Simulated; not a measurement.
## Structure relaxation of Y3Co

Level of theory: DFT PBE, scalar-relativistic, plane waves, PAW. Cutoff 420 eV, Γ-centred k mesh, Gaussian smearing, collinear spin, first started from parallel moments.

The start puts Y3Co on the A15 structure type (Pm-3n, No. 223), with Co in place of Si, Y in place of Cr, at a guessed volume.

```xyz
8
Lattice="5.9946 0.0000 0.0000 0.0000 5.9946 0.0000 0.0000 0.0000 5.9946" Properties=species:S:1:pos:R:3 pbc="T T T"
Y     0.0000    2.9973    1.4986
Y     0.0000    2.9973    4.4959
Y     1.4986    0.0000    2.9973
Y     4.4959    0.0000    2.9973
Y     2.9973    4.4959    0.0000
Y     2.9973    1.4986    0.0000
Co    0.0000    0.0000    0.0000
Co    2.9973    2.9973    2.9973
```

Cell and atoms relax at zero pressure; the relaxation can't lower the symmetry of the start.

Energies over the elements count from the elements' standard structures at the same level, with no empirical corrections.

Which crystal results?

It keeps Pm-3n (No. 223). The result has the A15 structure. Conventional cell: a = 5.877 Å. Y has 2 Y at 2.94 Å, 4 Co at 3.29 Å and 8 Y at 3.60 Å; around Co lie 12 Y at 3.29 Å.

```cif
data_structure
_symmetry_space_group_name_H-M 'Pm-3n'
_symmetry_Int_Tables_number 223
_cell_length_a 5.8765
_cell_length_b 5.8765
_cell_length_c 5.8765
_cell_angle_alpha 90.000
_cell_angle_beta 90.000
_cell_angle_gamma 90.000
_cell_volume 202.94
loop_
_atom_site_label
_atom_site_type_symbol
_atom_site_symmetry_multiplicity
_atom_site_Wyckoff_symbol
_atom_site_fract_x
_atom_site_fract_y
_atom_site_fract_z
_atom_site_occupancy
Y1 Y 6 c 0.00000 0.50000 0.25000 1
Co1 Co 2 a 0.00000 0.00000 0.00000 1
```

What are its volume, energy, gap and moment?

The volume per atom is 25.37 Å³. The density is 5.33 g/cm³. The energy over the elements is 0.36 eV/atom and the gap on the 6×6×6 mesh is 0 eV (a metal). The net moment per atom is 0.28 μB and the largest site moment is 1.23 μB.

The final run used a 6×6×6 mesh on its 8-atom cell and 0.10 eV smearing. For metals, differences of a few meV/atom aren't resolved. A structure relaxed within its symmetry needn't be a true minimum.

Cost: 2 runs of about 3.7 core-minutes in all, on Arm Neoverse V2 (shared hosts).